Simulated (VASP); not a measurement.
Write the native input for VASP 6.6.1 that does the following.

```
Task                   : relaxation of the atoms
Functional             : PBEsol
Potentials or basis    : VASP PAW PBE potentials, release 64 (Cl)
Cutoff                 : 500 eV
k mesh                 : 1 × 1 × 1
Occupations            : gaussian, width 0.02 eV
Spin                   : no spin polarisation
Further INCAR settings : ALGO = Normal; EDIFF = 1e-07; ISYM = 0; IBRION = 2; EDIFFG = -0.005; NSW = 90
```

The structure of Cl2 lies in POSCAR:

```
Cl
1.0
   10.0000000000      0.0000000000      0.0000000000
    0.0000000000     10.5000000000      0.0000000000
    0.0000000000      0.0000000000     11.0000000000
Cl
2
Direct
    0.5000000000      0.5000000000      0.4095454500
    0.5000000000      0.5000000000      0.5904545500
```

These files were run (other wordings do the same):

INCAR

```
ALGO = Normal ; EDIFF = 1E-7
EDIFFG = -0.005 ; ENCUT = 500
GGA = PS ; IBRION = 2
ISIF = 2 ; ISMEAR = 0
ISYM = 0 ; LASPH = T
LCHARG = F ; LREAL = F
LWAVE = F ; NELM = 80
NSW = 90 ; PREC = Accurate
SIGMA = 0.02
```

KPOINTS

```
k-points
0
Gamma
  1 1 1
```

Potentials or basis: VASP PAW PBE potentials, release 64 (Cl).

Command:

```sh
$ cat potpaw_PBE.64/Cl/POTCAR > POTCAR
$ mpirun -np 1 vasp_std > vasp.out
```

Results of the run:

```
Energy gained by relaxing       : 0.5 meV/atom
Ionic steps                     : 3
Gap between the frontier levels : 3.12 eV
```

It took 2.2 min on 1 thread of Intel(R) Xeon(R) 6975P-C (Granite Rapids), on a shared host, peak memory 0.99 GiB.
